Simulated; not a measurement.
## Ionic part of the dielectric constant of ZrTi2O6, mode by mode

All numbers below come from DFT PBE, scalar-relativistic, plane waves, PAW. Plane waves to 420 eV; Γ-centred k mesh 6×6×4; fixed occupations. No spin polarisation. Phonons by linear response, acoustic sum rule imposed.

Space group C2 (No. 5), monoclinic, a = 10.401 Å, b = 5.814 Å, c = 6.490 Å, β = 90.1°. Zr has 4 O at 1.97 Å; Ti is surrounded by 4 O at 1.82 Å; O on its first site is surrounded by 1 Ti at 1.82 Å and 1 Zr at 1.97 Å; O on its second site has 2 Ti at 1.82 Å; O on its third site is surrounded by 1 Ti at 1.82 Å and 1 Zr at 1.97 Å.

The structure comes from a generated guess, relaxed at this level; another structure or a mixture of phases may lie lower. Modes under 40 cm⁻¹ are poorly fixed.

The primitive cell has V = 196.23 Å³ and ε∞,zz = 3.386. Each polar mode adds Δε = (4.92064×10⁷/V)·S/ν² along z, with S its oscillator strength in e²/amu, ν in cm⁻¹ and V in Å³.

Problem. From these modes, find each Δε and ε0,zz.
```tsv
ν (cm⁻¹)	S_zz (e²/amu)
163.95	0.00439
264.67	0.0931
280.68	0.00694
384.32	0.04543
634.04	5.886
638.63	0.00977
937.97	0.03059
```

Solution.
```tsv
ν (cm⁻¹)	Δε
163.95	0.04
264.67	0.33
280.68	0.02
384.32	0.08
634.04	3.67
638.63	0.01
937.97	0.01
```

The sum is 4.16, so ε0,zz = 7.55; the run's tensor has 7.55.

Cost: the PBE phonon run behind this needed 4.6 min on 4 threads of Intel Xeon 6975P-C (Granite Rapids), with a peak memory of 3 GiB. Command: `dft run input.yaml --threads 4 --pin off --max-ram 8192MiB --backend cpu --events-out ev --progress --plain --runs-dir out`. The host was shared, so the time is rough. The program was a development build.
